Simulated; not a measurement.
Method: DFT PBE, scalar-relativistic, plane waves, PAW. All cells share a 420 eV cutoff and Γ-centred k meshes spaced at most about 0.3 Å⁻¹ (about 0.25 or finer for metals, 2π included). Spin is collinear.

These are static total energies at zero pressure.

Two relaxed structures of VH4:

1. (parallel moments up to 0.9 μB)

```xyz
5
Lattice="-2.0543 2.0543 2.0543 2.0543 -2.0543 2.0543 2.0543 2.0543 -2.0543" Properties=species:S:1:pos:R:3 pbc="T T T"
V     0.0000    0.0000    0.0000
H     1.0271    1.0271   -1.0271
H    -1.0271    1.0271    1.0271
H     1.0271    1.0271    1.0271
H     1.0271   -1.0271    1.0271
```

2. (parallel moments up to 0.6 μB)

```xyz
5
Lattice="-2.1424 2.1424 1.3710 2.1424 -2.1424 1.3710 2.1424 2.1424 -1.3710" Properties=species:S:1:pos:R:3 pbc="T T T"
V     0.0000    0.0000    0.0000
H     0.9493    1.6205    0.0000
H     2.6643    0.9493    0.0000
H     1.1931    0.5219    1.3710
H    -0.5219    1.1931    1.3710
```

Problem. Which form is favoured at zero pressure, and by what margin per atom?

Solution. Cell 2 is lower, by 225 meV/atom. Cell 1 has space group Im-3m (No. 229), 6.9 Å³/atom and no gap on its mesh; cell 2 has V and H ordered on fcc sites, space group I4/m (No. 87), 5.0 Å³/atom and no gap. Counting H atoms around V (those within 1.25 times the shortest such distance or 1.15 times the sum of covalent radii, 1.27 where that leaves under three), cell 1 has V 8 and cell 2 has V 12. The denser one is the lower, and pressure would at first widen the difference. Even the lower one lies +0.21 eV/atom against the reference forms of the elements (uncorrected), so neither is stable at this level. Both come from invented guesses. Shaken at random and relaxed again, cell 2 falls into a cell with space group Imma (No. 74), 60 meV/atom lower and the lowest form computed, so it is a saddle point or a shallow minimum.

With hydrogen, zero-point motion can shift such differences by 10 meV/atom or more. The magnetic state reached may not be the lowest. Cells without such a test can be saddle points. Some candidate types were left out of the draw beforehand, so a known form may be missing.
